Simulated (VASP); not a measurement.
# AlAs (P6_3mc) in VASP: notebook, part 2 of 2

VASP 6.6.1. Earlier steps stand in the parts before.

### 3 Single point, LDA

The input, INCAR:

```
  PREC = Accurate
  ENCUT = 520
  EDIFF = 1E-7
  ISMEAR = 0
  SIGMA = 0.01
  LREAL = F
  LASPH = T
  NELM = 100
  ALGO = Normal
  ISIF = 2
  LWAVE = F
  LCHARG = T
  GGA = CA
  LELF = T
  LVHAR = T
  NBANDS = 16
```

The input, KPOINTS:

```
Automatic mesh
0
Gamma
  6 6 4
```

The input, POSCAR:

```
AlAs
1.0
    4.0069800254      0.0000000000      0.0000000000
   -2.0034900127      3.4701464945      0.0000000000
    0.0000000000      0.0000000000      6.5841379821
Al As
2 2
Direct
    0.3333333333      0.6666666667      0.0002552169
    0.6666666667      0.3333333333      0.5002552169
    0.3333333333      0.6666666667      0.3747447831
    0.6666666667      0.3333333333      0.8747447831
```

Potentials or basis: VASP PAW LDA potentials, release 64 (Al, As).

Command:

```bash
$ cat potpaw_LDA.64/Al/POTCAR potpaw_LDA.64/As/POTCAR > POTCAR
$ mpirun -np 1 vasp_std > vasp.out
```

OUTCAR:

```text
PREC = Accurate
   ENCUT = 520
   EDIFF = 1E-7
   ISMEAR = 0
   LREAL = F
   LASPH = T
   NELM = 100
   ISIF = 2
   GGA = CA

 ion  position               nearest neighbor table
   1  0.333  0.667  0.000-   4 2.46   4 2.46   4 2.46   3 2.47
   2  0.667  0.333  0.500-   3 2.46   3 2.46   3 2.46   4 2.47
   3  0.333  0.667  0.375-   2 2.46   2 2.46   2 2.46   1 2.47
   4  0.667  0.333  0.875-   1 2.46   1 2.46   1 2.46   2 2.47

  LATTYP: Found a hexagonal cell.
 ALAT       =     4.0069800254
 C/A-ratio  =     1.6431671584

  Lattice vectors:

 A1 = (   4.0069800254,   0.0000000000,   0.0000000000)
 A2 = (  -2.0034900127,   3.4701464945,   0.0000000000)
 A3 = (   0.0000000000,   0.0000000000,   6.5841379821)

Analysis of symmetry for initial positions (statically):
=====================================================================
 Subroutine PRICEL returns:
 Original cell was already a primitive cell.

 Routine SETGRP: Setting up the symmetry group for a
 hexagonal supercell.

 Subroutine GETGRP returns: Found 12 space group operations
 (whereof  6 operations were pure point group operations)
 out of a pool of 24 trial point group operations.

The static configuration has the point symmetry C_3v.
 The point group associated with its full space group is C_6v.

Analysis of symmetry for dynamics (positions and initial velocities):
=====================================================================
 Subroutine PRICEL returns:
 Original cell was already a primitive cell.

 Routine SETGRP: Setting up the symmetry group for a
 hexagonal supercell.

 Subroutine GETGRP returns: Found 12 space group operations
 (whereof  6 operations were pure point group operations)
 out of a pool of 24 trial point group operations.

The dynamic configuration has the point symmetry C_3v.
 The point group associated with its full space group is C_6v.

 Subroutine INISYM returns: Found 12 space group operations
 (whereof  6 operations are pure point group operations),
 and found     1 'primitive' translations

----------------------------------------------------------------------------------------

                                     Primitive cell

  volume of cell :      91.5512

  direct lattice vectors                    reciprocal lattice vectors
     4.006980025  0.000000000  0.000000000     0.249564508  0.144086136  0.000000000
    -2.003490013  3.470146494  0.000000000     0.000000000  0.288172272  0.000000000
     0.000000000  0.000000000  6.584137982     0.000000000  0.000000000  0.151880171

  length of vectors
     4.006980025  4.006980025  6.584137982     0.288172272  0.288172272  0.151880171

  position of ions in fractional coordinates (direct lattice)
     0.333333333  0.666666667  0.000255217
     0.666666667  0.333333333  0.500255217
     0.333333333  0.666666667  0.374744783
     0.666666667  0.333333333  0.874744783

  ion indices of the primitive-cell ions
   primitive index   ion index
                 1           1
                 2           2
                 3           3
                 4           4

[... 22 lines left out ...]
 ===========================================

 Found     21 irreducible k-points:

 Following reciprocal coordinates:
            Coordinates               Weight
  0.000000  0.000000  0.000000      1.000000
  0.166667  0.000000  0.000000      6.000000
  0.333333 -0.000000  0.000000      6.000000
  0.500000 -0.000000  0.000000      3.000000
  0.166667  0.166667  0.000000      6.000000
  0.333333  0.166667  0.000000     12.000000
[... 13 lines left out ...]
  0.333333  0.166667  0.500000     12.000000
  0.333333  0.333333  0.500000      2.000000
   k-points           NKPTS =     21   k-points in BZ     NKDIM =     21   number of bands    NBANDS=     16
   number of dos      NEDOS =    301   number of ions     NIONS =      4
   total plane-waves  NPLWV =  45000
   dimension x,y,z NGX =    30 NGY =   30 NGZ =   50
   dimension x,y,z NGXF=    60 NGYF=   60 NGZF=  100
   ions per type =               2   2
   NGX,Y,Z   is equivalent  to a cutoff of  12.45, 12.45, 12.62 a.u.
   NGXF,Y,Z  is equivalent  to a cutoff of  24.89, 24.89, 25.25 a.u.
 SYSTEM =  unknown system
   PREC   = accura    normal or accurate (medium, high low for compatibility)
   ISTART =      0    job   : 0-new  1-cont  2-samecut
   ICHARG =      2    charge: 1-file 2-atom 10-const
   ISPIN  =      1    spin polarized calculation?
   LNONCOLLINEAR =      F non collinear calculations
   LSORBIT =      F    spin-orbit coupling
   LASPH  =      T    aspherical Exc in radial PAW
   ENCUT  =  520.0 eV  38.22 Ry    6.18 a.u.   7.45  7.45 12.24*2*pi/ulx,y,z
   NELM   =    100;   NELMIN=  2; NELMDL= -5     # of ELM steps
   EDIFF  = 0.1E-06   stopping-criterion for ELM
   LREAL  =      F    real-space projection
   EDIFFG = 0.1E-05   stopping-criterion for IOM
   NSW    =      0    number of steps for IOM
   IBRION =     -1    ionic relax: 0-MD 1-quasi-New 2-CG
   NFREE  =      0    steps in history (QN), initial steepest desc. (CG)
   ISIF   =      2    stress and relaxation
   ISYM   =      2    0-nonsym 1-usesym 2-fastsym
   POTIM  = 0.5000    time-step for ionic-motion
   TEBEG  =    0.0;   TEEND  =   0.0 temperature during run
   PSTRESS=    0.0 pullay stress
   NELECT =      16.0000    total number of electrons
   NUPDOWN=      -1.0000    fix difference up-down
   EMIN   =  10.00;   EMAX   =-10.00  energy-range for DOS
   EFERMI =   0.00;   METHOD = LEGACY
   ISMEAR =     0;   SIGMA  =   0.01  broadening in eV -4-tet -1-fermi 0-gaus
   EFERMI_NEDOS =   21; number of points for ismear=-14 and -15
   IALGO  =     38    algorithm
   IMIX   =      4    mixing-type and parameters
     AMIX     =   0.40;   BMIX     =  1.00
     AMIX_MAG =   1.60;   BMIX_MAG =  1.00
  volume/ion in A,a.u.               =      22.89       154.45
  Fermi-wavevector in a.u.,A,eV,Ry     =   0.915293  1.729653 11.398437  0.837761
  Thomas-Fermi vector in A             =   2.040018
   LORBIT       =      0    0 simple, 1 ext, 2 COOP (PROOUT), +10 PAW based schemes
   GGA     = CA    functional components
   LHFCALC =     F    Hartree Fock is set to
   AEXX    =    0.0000 exact exchange contribution
   IVDW    =     0    specifies the selected vdW correction
   LEPSILON=     F    determine dielectric tensor
   LRPA    =     F    only Hartree local field effects (RPA)
 non-spin polarized calculation
 Gauss-broadening in eV      SIGMA  =   0.01
  energy-cutoff  :      520.00
  volume of cell :       91.55
 maximum number of plane-waves:      2539
 NGX is ok and might be reduce to    30
   NGX = 15   NGY = 15   NGZ = 25

 number of electron      16.0000000 magnetization

 Free energy of the ion-electron system (eV)
  ---------------------------------------------------
  ext. energy  EPLUGINS =         0.00000000
  ---------------------------------------------------
  free energy    TOTEN  =       -20.98903722 eV

  energy without entropy =      -20.98903722  energy(sigma->0) =      -20.98903722

 E-fermi :   3.8726     XC(G=0):  -9.2373

 val. band max:        3.8037630308   @ k =   0.0000   0.0000   0.0000
 cond. band min:       5.4456367957   @ k =   0.5000  -0.0000   0.0000
 fundamental gap:      1.6418737649
 Fermi energy:         3.8725625590

 k-point     1 :       0.0000    0.0000    0.0000
  band No.  band energies     occupation
      1      -8.1478      2.00000
      2      -6.7541      2.00000
      3      -1.8660      2.00000
      4       2.8358      2.00000
      5       2.8358      2.00000
      6       3.6761      2.00000
[... 376 lines left out ...]
      3      -1.5768      2.00000
      4      -1.5768      2.00000
      5       0.3564      2.00000
      6       0.3564      2.00000
[... 8 lines left out ...]
     15      11.2354      0.00000
     16      11.2354      0.00000

------------------------ aborting loop because EDIFF is reached ----------------------------------------

  FORCE on cell =-STRESS in cart. coord.  units (eV):
  Direction    XX          YY          ZZ          XY          YZ          ZX
  --------------------------------------------------------------------------------------
  -------------------------------------------------------------------------------------
  Total       -0.8868925     -0.8868925     -0.9191762      0.0000000      0.0000000      0.0000000
  in kB      -15.5209270    -15.5209270    -16.0859021      0.0000000      0.0000000      0.0000000
  external PRESSURE =     -15.7092520 kB  Pullay stress =       0.0000000 kB

 VOLUME and BASIS-vectors are now :
 -----------------------------------------------------------------------------
  energy-cutoff  :      520.00
  volume of cell :       91.55
      direct lattice vectors                 reciprocal lattice vectors
     4.006980025  0.000000000  0.000000000     0.249564508  0.144086136  0.000000000
    -2.003490013  3.470146494  0.000000000     0.000000000  0.288172272  0.000000000
     0.000000000  0.000000000  6.584137982     0.000000000  0.000000000  0.151880171

 POSITION                                       TOTAL-FORCE (eV/Angst)
 -----------------------------------------------------------------------------------
     -0.00000      2.31343      0.00168        -0.000000      0.000000     -0.007007
      2.00349      1.15672      3.29375         0.000000      0.000000     -0.007007
     -0.00000      2.31343      2.46737         0.000000     -0.000000      0.007007
      2.00349      1.15672      5.75944        -0.000000      0.000000      0.007007
 -----------------------------------------------------------------------------------
    total drift:                               -0.000000     -0.000000      0.000373

  FREE ENERGIE OF THE ION-ELECTRON SYSTEM (eV)
  ---------------------------------------------------
  free  energy   TOTEN  =       -20.9890372224 eV

  energy  without entropy=      -20.9890372224  energy(sigma->0) =      -20.98903722
```

OSZICAR:

```text
N       E                     dE             d eps       ncg     rms          rms(c)
DAV:   1     0.367001756889E+02    0.36700E+02   -0.57613E+03   672   0.805E+02
DAV:   2    -0.183278027181E+02   -0.55028E+02   -0.50137E+02   936   0.120E+02
DAV:   3    -0.215877366595E+02   -0.32599E+01   -0.32440E+01   920   0.302E+01
DAV:   4    -0.216215136449E+02   -0.33777E-01   -0.33773E-01   808   0.376E+00
DAV:   5    -0.216220395115E+02   -0.52587E-03   -0.52586E-03   952   0.471E-01    0.472E+00
DAV:   6    -0.211086896692E+02    0.51335E+00   -0.50050E-01   808   0.316E+00    0.263E+00
DAV:   7    -0.209961570379E+02    0.11253E+00   -0.27099E-01   888   0.226E+00    0.857E-01
DAV:   8    -0.209890206276E+02    0.71364E-02   -0.18483E-02   768   0.710E-01    0.130E-01
DAV:   9    -0.209890164205E+02    0.42071E-05   -0.92341E-04   760   0.180E-01    0.523E-02
DAV:  10    -0.209890408735E+02   -0.24453E-04   -0.81962E-05   880   0.477E-02    0.111E-02
DAV:  11    -0.209890383170E+02    0.25565E-05   -0.11092E-05   768   0.171E-02    0.100E-02
DAV:  12    -0.209890372212E+02    0.10958E-05   -0.19755E-06   872   0.648E-03    0.132E-03
DAV:  13    -0.209890372224E+02   -0.11789E-08   -0.28863E-07   760   0.251E-03
   1 F= -.20989037E+02 E0= -.20989037E+02  d E =-.217397E-24
```

Run time: 40 s. Hardware: 1 thread of AMD EPYC 7R43 (Zen 3), shared host; peak memory 0.14 GiB.

Results:

```yaml
Free_energy: -20.9890 eV
Pressure: -1.6 GPa
Largest_force: 0.007 eV/Å
Band_gap_on_the_k_mesh: 1.64 eV, indirect (least direct gap 1.65 eV)
```

Forces in eV/Å, atoms in the order of the input:
```
Al   0.000  0.000 -0.007
Al   0.000  0.000 -0.007
As   0.000  0.000  0.007
As   0.000  0.000  0.007
```

A k mesh can miss the band edges. A hybrid or GW would open this gap; LDA tends to underestimate it.

### 4 Single point, r2SCAN

POSCAR is that of step 3.

The input, INCAR.step1:

```
PREC = Accurate
ENCUT = 520
ISMEAR = 0
SIGMA = 0.01
LREAL = False
LASPH = True
NELM = 100
NBANDS = 16
GGA = PE
ALGO = Normal
EDIFF = 1E-4
LWAVE = True
LCHARG = False
```

The input, INCAR.step2:

```
PREC = Accurate
ENCUT = 520
EDIFF = 1E-6
ISMEAR = 0
SIGMA = 0.01
LREAL = False
LASPH = True
NELM = 100
ALGO = Normal
ISIF = 2
LWAVE = False
LCHARG = True
METAGGA = R2SCAN
LMIXTAU = True
LELF = True
LVHAR = True
NBANDS = 16
ISTART = 1
```

KPOINTS is that of step 3.

Potentials or basis: VASP PAW PBE potentials, release 64 (Al, As).

Command:

```bash
$ cat potpaw_PBE.64/Al/POTCAR potpaw_PBE.64/As/POTCAR > POTCAR
$ cp INCAR.step1 INCAR
$ mpirun -np 1 vasp_std > vasp.out
$ cp INCAR.step2 INCAR
$ mpirun -np 1 vasp_std > vasp.out
```

It took 3.5 min on 1 thread of AMD EPYC 7R43 (Zen 3), shared host; peak memory 0.18 GiB.

The run converged. Its results:

* Free energy: -45.3576 eV
* Pressure: 0.0 GPa
* Band gap on the k mesh: 2.12 eV, indirect (least direct gap 2.28 eV)

Levels at points of the mesh, in eV from the valence-band top:
| k point | band 5 | band 6 | band 7 | band 8 | band 9 | band 10 | band 11 | band 12 |
| --- | --- | --- | --- | --- | --- | --- | --- | --- |
| (0.00, 0.00, 0.00) | -1.00 | -0.13 | 0.00 | 0.00 | 2.28 | 2.64 | 4.38 | 4.38 |
| (0.50, 0.00, 0.00) | -3.62 | -2.31 | -2.08 | -0.94 | 2.12 | 3.49 | 4.19 | 5.00 |
| (0.00, 0.00, 0.50) | -0.55 | -0.55 | -0.55 | -0.55 | 3.07 | 3.07 | 4.97 | 4.97 |
| (0.50, 0.00, 0.50) | -1.79 | -1.79 | -1.74 | -1.74 | 2.34 | 2.34 | 3.54 | 3.54 |

Caveat: the PAW data sets were made with another functional, which shifts forces and pressure a little.

### 5 Overview

| level | potentials or basis | gap on the mesh (eV) | pressure (GPa) |
| --- | --- | --- | --- |
| PBE | VASP PAW PBE potentials, release 64 (Al, As) | 1.74 | 2.1 |
| LDA | VASP PAW LDA potentials, release 64 (Al, As) | 1.64 | -1.6 |
| r2SCAN | VASP PAW PBE potentials, release 64 (Al, As) | 2.12 | 0.0 |

Alike in all rows: task single point; no spin polarisation; cell as given; k mesh 6 × 6 × 4; cutoff (eV) 520; smearing gaussian 0.01 eV.

Caveats: the PAW data sets were made with another functional, which shifts forces and pressure a little (some runs).

Absolute energies hang on the potentials; compare differences alone.
